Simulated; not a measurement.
## Ti2Sn: the change of pressure and energy above relaxed cell with volume per atom

All results are calculated. Plane-wave density functional theory, PAW datasets, Gaussian smearing 0.05 eV: one cell in which all forces lie under 0.002 eV/angstrom; stress (xx yy zz yz xz xy) and pressure positive in compression; site moments are of spin alone; formation energy from the elements run alike, uncorrected.

Cell of the first row (space group Fm-3m, No. 225):
```
Ti2Sn
1.0
      0.0000     3.0691     3.0691
      3.0691     0.0000     3.0691
      3.0691     3.0691     0.0000
Ti Sn
2 1
Direct
  0.25000 0.25000 0.25000
  0.75000 0.75000 0.75000
  0.00000 0.00000 0.00000
```

Settings of every row: paw set soft_2; functional PBEsol; spin treatment none; moment partition spheres; spin axis none; wave cutoff 420 eV; k mesh 10x10x10; SCF start atoms; lower state search light; symmetry use detected.

Atom first moment, atom hubbard u: 0 on all atoms.

Limits: the cell comes from a prototype or a list of computed structures and needn't be the stable phase.

| row | volume per atom (Å³) | pressure (GPa) | energy above relaxed cell (meV per atom) | formation energy (eV per atom) |
| --- | --- | --- | --- | --- |
| 1 | 19.273 | 11.32 | 62.49 | 0.1762 |
| 2 | 20.354 | 4.29 | 10.83 | 0.1245 |
| 3 | 20.728 | 2.26 | 3.21 | 0.1169 |
| 4 | 20.778 | 2.00 | 2.54 | 0.1162 |
| 5 | 21.202 | -0.06 | 0 | 0.1137 |
| 6 | 21.626 | ? | ? | ? |
| 7 | 22.05 | -3.58 | 9.98 | 0.1237 |

Question: what pressure and energy above relaxed cell should row 6 give?

Worked fit of pressure. Take u = (V_r/V)^(2/3) − 1 with V_r = 20.753 Å³ an atom, which is twice the finite (Eulerian) strain; such expansions in the strain, on which the Birch-Murnaghan equation of state is built, carry the rest volume and the bulk modulus. The shown rows have u = 0.05056, 0.01303, 0.0008, -0.0008, -0.01417, -0.03961. Least squares give pressure = 2.13 + 160.38 × u + 415.7 × u² + 147 × u³ GPa; a parabola predicts inner rows, each left out in turn, worse (root mean square 0.0036 against 0.0017 GPa). All shown rows lie on it to the printed digit. The pressure vanishes at u = -0.0138, or V = 21.19 Å³ an atom, and there the bulk modulus at fixed shape and fractions is B = −V dP/dV = (2/3)(1 + u) dP/du = 98 GPa. The withheld row has u = -0.0271, so the fit gives 2.13 + 160.38 × (-0.0271) + 415.7 × (-0.0271)² + 147 × (-0.0271)³ = -1.91 GPa.

The calculation gave -1.91 GPa. The fit meets it to the printed digit.

Worked fit of energy above relaxed cell. Take u = (V_r/V)^(2/3) − 1 with V_r = 20.753 Å³ an atom, which is twice the finite (Eulerian) strain; such expansions in the strain, on which the Birch-Murnaghan equation of state is built, carry the rest volume and the bulk modulus. The shown rows have u = 0.05056, 0.01303, 0.0008, -0.0008, -0.01417, -0.03961. Least squares give energy above relaxed cell = 2.864 + 415.13 × u + 15059.3 × u² + 1090 × u³ meV per atom; a parabola predicts inner rows, each left out in turn, worse (root mean square 0.024 against 0.006 meV per atom). All shown rows lie on it to the printed digit. Its lowest point lies at u = -0.0138, or V = 21.19 Å³ an atom, and the curvature there gives the bulk modulus at fixed shape and fractions, B = (4/9)(1 + u)² E″(u)/V = 98.1 GPa. The withheld row has u = -0.0271, so the fit gives 2.864 + 415.13 × (-0.0271) + 15059.3 × (-0.0271)² + 1090 × (-0.0271)³ = 2.65 meV per atom.

The calculation gave 2.65 meV per atom. The fit meets it to the printed digit.

The other values of row 6: formation energy 0.1163 eV per atom.

Cost: 7 timed runs behind this (PBEsol single point; inputs of 3 atoms) took 2.2 to 3 s of wall time each (median 2.3 s), on 4 threads of Arm Neoverse N1. Launch command: `dft run input.yaml --threads 4 --pin off --max-ram 4096MiB --backend cpu --events-out ev --progress --plain --runs-dir out`. The hosts were shared with other jobs. The program was a development build.
